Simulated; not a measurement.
# CuO (F-43m): settings compared

One crystal, CuO, is run at these levels: LDA, LDA+U; tasks: phonons, band structure.

Program: an electronic-structure code. These are calculated values, not measurements. Logs are shortened: lines on timing, memory, paths and dates and some standing lists are left out, and cuts for length are marked.

## 1. The crystal as given

It takes space group F-43m (No. 216, cubic). Conventional cell: a = 4.655 Å, b = 4.655 Å, c = 4.655 Å, α = 90.00°, β = 90.00°, γ = 90.00°. Cu (site symmetry -43m) has 4 O at 2.02 Å as nearest neighbours. Around O (site symmetry -43m) lie 4 Cu at 2.02 Å.

Measurements of this composition are mostly on another form, of space group No. 15.

## 2. Phonons, LDA

Input file input.yaml:

```yaml
crystal:
  lattice:
    - [0.0, 2.32725273, 2.32725273]
    - [2.32725273, 0.0, 2.32725273]
    - [2.32725273, 2.32725273, 0.0]
  atoms:
    - { symbol: Cu, position: [0.0, 0.0, 0.0] }
    - { symbol: O, position: [0.25, 0.25, 0.25] }
hamiltonian:
  xc: lda
  pseudopotentials: { kind: paw }
kpoints:
  mp_grid: { grid: [8, 8, 8] }
scf:
  occupations: { method: fermi_dirac, width: 0.05 }
phonons:
  method: dfpt
  qmesh: [2, 2, 2]
  temperatures: { t_max: 1000, t_step: 100 }
  qpath:
    path:
      - [[0.0, 0.0, 0.0], [0.5, 0.0, 0.5], [0.5, 0.25, 0.75], [0.375, 0.375, 0.75], [0.0, 0.0, 0.0], [0.5, 0.5, 0.5], [0.625, 0.25, 0.625], [0.5, 0.25, 0.75], [0.5, 0.5, 0.5], [0.375, 0.375, 0.75]]
      - [[0.625, 0.25, 0.625], [0.5, 0.0, 0.5]]
    npoints: 8
```

Potentials or basis: built-in PAW.

Command:

```console
dft run input.yaml --threads 2 --pin off --max-ram 5632MiB --backend cpu --events-out ev --progress --plain --runs-dir out
```

The log of the run:

```text
Warning: RAYON_NUM_THREADS=2 ignored (pool sized by the plan → 2); use --threads N
Engine: dft, aarch64-unknown-linux-gnu
Pseudopotentials: kind: paw
Pseudopotential: Cu, paw, valence charge 19, recommended cutoff 420 eV (normal), Cu.paw
Pseudopotential: O, paw, valence charge 6, recommended cutoff 420 eV (normal), O.paw
Functional definition: SPW92
  exchange = slater_x
  correlation = pw_c
Crystal: 2 atoms, lattice volume = 25.209 Å³
Basis set: ecut = 420 eV, 531 PW (Γ), exchange–correlation on 48×48×48 points (8 copies of the dense FFT grid, shifted against one another)
Bands: 17, of which v1, the nominal top of the filled ones, is band 13 counted from 1 (12 counted from 0)
Symmetry: 24 space group operations
k-points: 29 of 512 (time reversal used)
Non-local potential: Cu, projectors of the file, l = 0: 3, l = 1: 2, l = 2: 3, l = 3: 1
Non-local potential: O, projectors of the file, l = 0: 2, l = 1: 2, l = 2: 1
PAW form: soft (Blöchl's): semilocal exchange-correlation on the pseudo side does not see the compensation charge
PAW frozen core: Cu, regenerated for the run's functional, and the local potential with it (the file was generated under x = pbe(κ = 0.804, μ = 0.2195149727645171), c = pbe(β = 0.06672455060314922))
PAW frozen core: O, regenerated for the run's functional, and the local potential with it (the file was generated under x = pbe(κ = 0.804, μ = 0.2195149727645171), c = pbe(β = 0.06672455060314922))
PAW one-centre angular grid: Cu, 590 points (default); XC on 64 Gauss nodes
PAW one-centre angular grid: O, 110 points (default); XC on 64 Gauss nodes
Initial density: superposition of atomic densities (neutral atoms: chi_scale 0, normalization atom), corrected by the library's trained network
Initial wavefunctions: pseudopotential atomic-orbital guess
Functional: x = slater, c = lda
SCF iter   1: F=—  HF=-7109.067979 eV  |F-HF|=—  |Δ(HF+E_count)|=         —  Δρ=2.19e-2  dr2=7.48e-2  ethr=1.77e-3  ⟨swp⟩=5.9  Hψ=2216  notcnv=0
preconditioner: auto → LDOS  [metal: Δε(μ)=0.039 eV  Ē_g=12.957 eV  σ=0.050 eV  W_gap=0.19  n_scr=14 (ndim 8)  ℏωp=30.5 eV  f_vac=0.108  D(μ)=2.52/eV (n_scr^D=26)  β→1.0]
SCF iter   2: F=—  HF=-7109.078873 eV  |F-HF|=—  |Δ(HF+E_count)|=   1.09e-2  Δρ=2.60e-2  dr2=8.23e-2  ethr=2.99e-4  ⟨swp⟩=2.2  Hψ=1228  notcnv=0
SCF iter   3: F=—  HF=-7109.046660 eV  |F-HF|=—  |Δ(HF+E_count)|=   3.22e-2  Δρ=3.43e-3  dr2=1.28e-3  ethr=2.99e-4  ⟨swp⟩=2.2  Hψ=851  notcnv=0
SCF iter   4: F=—  HF=-7109.046198 eV  |F-HF|=—  |Δ(HF+E_count)|=   4.62e-4  Δρ=3.05e-4  dr2=1.42e-5  ethr=5.11e-6  ⟨swp⟩=2.2  Hψ=856  notcnv=0
SCF iter   5: F=—  HF=-7109.046191 eV  |F-HF|=—  |Δ(HF+E_count)|=   7.36e-6  Δρ=3.47e-5  dr2=2.04e-7  ethr=5.68e-8  ⟨swp⟩=2.3  Hψ=726  notcnv=0
SCF iter   6: F=—  HF=-7109.046204 eV  |F-HF|=—  |Δ(HF+E_count)|=   1.36e-5  Δρ=9.75e-6  dr2=1.76e-8  ethr=8.17e-10  ⟨swp⟩=2.3  Hψ=694  notcnv=0
SCF iter   7: F=—  HF=-7109.046204 eV  |F-HF|=—  |Δ(HF+E_count)|=   2.21e-9  Δρ=5.99e-6  dr2=6.27e-9  ethr=7.04e-11  ⟨swp⟩=1.0  Hψ=493  notcnv=0
SCF iter   8: F=—  HF=-7109.046204 eV  |F-HF|=—  |Δ(HF+E_count)|=  9.98e-10  Δρ=2.71e-6  dr2=1.36e-9  ethr=2.51e-11  ⟨swp⟩=1.0  Hψ=493  notcnv=0
SCF iter   9: F=-7109.046204 eV  HF=-7109.046204 eV  |F-HF|=4.55e-12  |Δ(HF+E_count)|=  2.27e-10  Δρ=2.04e-7  dr2=6.86e-12  ethr=1.00e-12  ⟨swp⟩=4.6  Hψ=2313  notcnv=0
SCF 1 converged in 9 iterations: F = -7109.046204 eV  dr2 = 6.86e-12
phonons: the bands overlap, so this run is a metal and interpolates without the dipole-dipole term. If the crystal is really an insulator or semiconductor, its LO-TO splitting is missing
NSCF: frozen V_eff on 29 k-points
NSCF: frozen V_eff on 59 k-points
DFPT response loops at q = (0, 0, 0) (fractional): preconditioner auto → Kerker (q_TF=auto, 2.725 Å⁻¹) (partly filled bands, converged f_vac=0.098); β = 1.00, the filter's whole step (`scf.mixing.beta` (0.50) is not read by the response loops under this deck's `scf.mixing.preconditioner`; to damp them name `kerker` or `kerker_dos`, under which they read `scf.mixing.beta`, and type it under 1.00, their step now; both keys bind the ground state too); Broyden in place of MSR1
NSCF: frozen V_eff on 300 k-points
DFPT response loops at q = (0, 0, -0.5) (fractional): mixed as the last ones told, above
NSCF: frozen V_eff on 190 k-points
DFPT response loops at q = (0, -0.5, -0.5) (fractional): mixed as the last ones told, above
SCF converged after 9 iterations
Free energy (F): -7109.046204 eV
Harris-Foulkes:  -7109.046204 eV  (|F-HF|=4.55e-12)
Internal energy: -7109.025371 eV  (E = F + TS)
E sigma→0 (E₀):  -7109.035787 eV
Entropy (-TS):   -0.020834 eV (-10.417 meV/atom)
Fermi energy:    7.859646 eV
--- Per-component energies (eV) ---
  E_band       = -512.441345
  E_kinetic    = 466.070205
  E_local      = -5318.174415  (includes V_loc(G=0)·N_el)
  E_nonlocal   = 445.705772
  E_hartree    = 2292.363415
  E_xc         = -158.029854
  E_vxc        = -204.102788  (∫ρ·V_xc dr)
  E_paw        = -1739.119927  (= ΣΔE_a)
  E_vpaw       = -486.669548  (= ΣTr[D̂ρ^β])
  E_aug_tail   = 0.002767  (compensation charges beyond the density's cutoff)
  E_ewald      = -3098.389916
  E_core_change = 0.546582  (= ΣΔE_core)
  E_smearing   = -0.020834  (= −TS)
  E_closure    = -0.000000  (closes the sum)
  Σ components = -7109.046204   (vs F -7109.046204, Δ=0.00e0)
--- Band table (eV; the first three rows and the last of 29) ---
  k-point 0: bands = ["-103.2260", "-61.0407", "-61.0407", "-61.0407", "-10.1438", "3.4503", "3.4503", "3.4503", "6.0278", "6.0278", "8.5795", "8.5795", "8.5795", "8.6458", "21.4394", "21.4394", "21.4394"]
  k-point 1: bands = ["-103.2259", "-61.0414", "-61.0408", "-61.0408", "-10.0629", "3.2254", "3.4928", "3.4928", "6.0149", "6.0149", "7.9254", "8.4898", "8.4898", "9.5942", "20.1734", "21.5455", "21.5455"]
  k-point 2: bands = ["-103.2258", "-61.0430", "-61.0411", "-61.0411", "-9.8621", "2.8062", "3.5891", "3.5891", "6.0134", "6.0134", "7.1801", "8.2555", "8.2555", "11.0137", "18.0730", "21.5668", "21.5668"]
  k-point 28: bands = ["-103.2256", "-61.0441", "-61.0436", "-61.0425", "-9.3874", "3.0304", "3.3285", "4.0961", "5.8637", "5.9441", "6.3283", "6.4646", "7.3116", "15.2058", "16.7689", "18.4313", "19.0074"]
--- Phonons (Γ-DFPT): 2 representative perturbations + reference (Σ response iterations 7) ---
  ASR residual: 1.062e-4 → 0.000e0 eV/Å²; symmetrization residual: 8.257e-7 eV/Å²
  ASR residual per site (eV/Å²): 7.39e-5 1.06e-4
  Γ frequencies (cm⁻¹): 0.00 0.00 0.00 195.16 195.16 195.16
--- Phonons (arbitrary-q DFPT): 3 irreducible q on the 2×2×2 mesh ---
  q = [0.0000, 0.0000, 0.0000] (star 1, of the zone-centre solve; hermiticity 9.22e-7, symmetrization 4.74e-12): -0.00 -0.00 0.00 195.16 195.16 195.16
  q = [0.0000, 0.0000, -0.5000] (star 4, 2 solved perturbations on 150 of 512 k-point pairs; hermiticity 8.02e-7, symmetrization 1.98e-12): 77.07 77.07 172.32 261.50 261.50 377.16
  q = [0.0000, -0.5000, -0.5000] (star 3, 4 solved perturbations in 308 linear systems a pass and spin channel, the states on 95 of 512 k-point pairs; hermiticity 9.77e-7, symmetrization 6.17e-13): 76.85 76.85 174.23 312.63 312.63 318.96
  sum rule: each row above includes the acoustic sum rule's correction from the zone centre's row sums; it moved no ω² by more than (1.34 cm⁻¹)²
  mesh force constants: q→R imaginary residual 3.57e-18; ASR residual 1.062e-4 → 0.000e0 eV/Å²; symmetrization residual 3.109e-15 eV/Å²
  interpolated dispersion: 82 rows × 6 modes
  density of states and harmonic sums: on the 24×24×24 q-mesh, interpolated from the force constants of a 2×2×2 supercell (no non-analytic term)
  largest difference from the sums on the solved wave vectors: F 5.93e-2 eV, S 9.16e-5 and C_V 3.23e-5 eV/K
  zero-point energy: 0.074532 eV/cell   skipped modes (ω ≤ 0): 3   left out of the sums: 3.62e-5 of the cell's modes: C_V's classical limit lies that fraction below 3 k_B per atom; for a crystal, a wire or a layer, F and S can be off by more, and a phonons.interpolated_qmesh denser along its periods is the remedy for the sampling
```

Wall time 18 s (2 threads of Arm Neoverse V1, shared host); peak memory 0.43 GiB.

Results:

```
Free energy              : -7109.0462 eV
Band gap on the k mesh   : none (metal or under the smearing width)
Highest phonon frequency : 377 cm⁻¹
```

Phonon frequencies in cm⁻¹ (negative: imaginary):
```
                q point            frequencies
  (0.000, 0.000, 0.000)      0 0 0 195 195 195
 (0.000, 0.000, -0.500)  77 77 172 262 262 377
(0.000, -0.500, -0.500)  77 77 174 313 313 319
```

Caveat: the q mesh is small, so phonon branches between its points and thermal values are rough; an odd number of electrons without spin polarisation forces a metal; a magnetic or distorted state may lie lower; the run has no spin polarisation; semilocal functionals often make such compounds metallic where correlation or magnetic order opens a gap, which also shifts bond lengths; the PAW data sets come from PBE, with cores solved anew for the run's functional, which leaves a small shift of forces and pressure.

## 3. Band structure, LDA+U

Edit input.yaml of step 2 so:

```diff
@@ -11,11 +11,6 @@
   pseudopotentials: { kind: paw }
+  hubbard: { sites: [{ species: Cu, l: d, u_eff: 5.3 }] }
 kpoints:
-  mp_grid: { grid: [8, 8, 8] }
-scf:
-  occupations: { method: fermi_dirac, width: 0.05 }
-phonons:
-  method: dfpt
-  qmesh: [2, 2, 2]
-  temperatures: { t_max: 1000, t_step: 100 }
-  qpath:
+  mp_grid: { grid: [10, 10, 10] }
+  band_path:
     path:
@@ -23,2 +18,14 @@
       - [[0.625, 0.25, 0.625], [0.5, 0.0, 0.5]]
-    npoints: 8
+    npoints: 14
+scf:
+  occupations: { method: fermi_dirac, width: 0.05 }
+  n_extra_bands: 6
+output:
+  forces: true
+  stress: true
+  eigenvalues: true
+  fatbands: false
+  write_density: true
+  write_potential: true
+  elf: true
+  volumetric_format: npy
```

Potentials or basis: built-in PAW.

Command:

```console
dft run input.yaml --threads 2 --pin off --max-ram 5632MiB --backend cpu --events-out ev --progress --plain --runs-dir out
```

It took 3.6 s on 2 threads of Arm Neoverse V1, shared host; peak memory 0.29 GiB.

Results (log left out):

| Item | Value |
| --- | --- |
| Free energy | -7107.8036 eV |
| Pressure | -17.6 GPa |
| Band gap on the k mesh | none (metal or under the smearing width) |

Levels at the corners of the path, in eV from the Fermi level:
```csv
point,band 11,band 12,band 13,band 14,band 15,band 16
Γ,0.81,0.81,0.81,1.68,14.57,14.57
X,-1.72,-1.25,-1.25,6.63,9.91,12.02
W,-2.28,-1.99,-0.74,8.29,9.81,11.38
K,-2.13,-1.31,-0.76,7.85,9.49,10.91
Γ,0.81,0.81,0.81,1.68,14.57,14.57
L,-2.27,0.01,0.01,6.57,8.28,14.29
U,-2.13,-1.31,-0.76,7.85,9.49,10.91
W,-2.28,-1.99,-0.74,8.29,9.81,11.38
L,-2.27,0.01,0.01,6.57,8.28,14.29
K,-2.13,-1.31,-0.76,7.85,9.49,10.91
U,-2.13,-1.31,-0.76,7.85,9.49,10.91
X,-1.72,-1.25,-1.25,6.63,9.91,12.02
```

Eigenvalues of the final occupation matrices:
| site | spin | trace | eigenvalues |
| --- | --- | --- | --- |
| site 1 | 1 | 4.79 | 0.94 0.94 0.94 0.99 0.99 |

Caveat: the pressure holds a Pulay correction of +0.8 GPa for the finite cutoff; an odd number of electrons without spin polarisation forces a metal; a magnetic or distorted state may lie lower; the run has no spin polarisation; U without spin polarisation on a metal has little footing; the PAW data sets come from PBE, with cores solved anew for the run's functional, which leaves a small shift of forces and pressure.
